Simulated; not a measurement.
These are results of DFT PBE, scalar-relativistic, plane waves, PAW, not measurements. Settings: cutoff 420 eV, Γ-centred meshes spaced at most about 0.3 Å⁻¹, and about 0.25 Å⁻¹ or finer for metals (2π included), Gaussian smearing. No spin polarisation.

Temperature and zero-point effects are left out.

Two relaxed structures of BC7:

1.

```cif
data_structure
_symmetry_space_group_name_H-M 'P-6m2'
_symmetry_Int_Tables_number 187
_cell_length_a 5.0408
_cell_length_b 5.0408
_cell_length_c 3.8140
_cell_angle_alpha 90.000
_cell_angle_beta 90.000
_cell_angle_gamma 120.000
_cell_volume 83.93
loop_
_atom_site_label
_atom_site_type_symbol
_atom_site_symmetry_multiplicity
_atom_site_Wyckoff_symbol
_atom_site_fract_x
_atom_site_fract_y
_atom_site_fract_z
_atom_site_occupancy
B1 B 1 a 0.00000 0.00000 0.00000 1
C1 C 3 j 0.49790 0.99581 0.00000 1
C2 C 3 j 0.65685 0.82843 0.00000 1
C3 C 1 e 0.66667 0.33333 0.00000 1
```

2.

```cif
data_structure
_symmetry_space_group_name_H-M 'P6/mmm'
_symmetry_Int_Tables_number 191
_cell_length_a 5.0465
_cell_length_b 5.0465
_cell_length_c 8.6307
_cell_angle_alpha 90.000
_cell_angle_beta 90.000
_cell_angle_gamma 120.000
_cell_volume 190.35
loop_
_atom_site_label
_atom_site_type_symbol
_atom_site_symmetry_multiplicity
_atom_site_Wyckoff_symbol
_atom_site_fract_x
_atom_site_fract_y
_atom_site_fract_z
_atom_site_occupancy
B1 B 2 c 0.33333 0.66667 0.00000 1
C1 C 6 m 0.83335 0.16665 0.50000 1
C2 C 2 d 0.33333 0.66667 0.50000 1
C3 C 6 l 0.84045 0.68089 0.00000 1
```

Question: Which form is favoured at zero pressure, and by what margin per atom?

Answer: Cell 2 is lower, by 31 meV/atom. Cell 1 has space group P-6m2 (No. 187), 10.5 Å³/atom and no gap on its mesh; cell 2 has space group P6/mmm (No. 191), 11.9 Å³/atom and no gap. Cell 1 and cell 2 both hold C–C nets. Even the lower one lies +0.13 eV/atom against the reference forms of the elements (uncorrected), so neither is stable at this level. In cell 1, B has 3 C at 1.50 Å; C on a site of symmetry mm2 has 3 C at 1.42–1.47 Å; C on a second site of symmetry mm2 is surrounded by 2 C at 1.42 Å and 1 B at 1.50 Å; 1 more site not described. In cell 2, B is surrounded by 3 C at 1.52 Å; C on a site of symmetry mm2 has 3 C at 1.46 Å; around C on a site of symmetry -6m2 lie 3 C at 1.46 Å; 1 more site not described. Both come from invented guesses.

Weakly bound directions are ill-defined at this level, which has no dispersion term (P-6m2, P6/mmm), and this can change margins and order among such cells. In P-6m2 an odd number of electrons in the primitive cell allows no gap without spin; a larger cell or a magnetic state could open one. Cells relaxed within their symmetry can be saddle points.
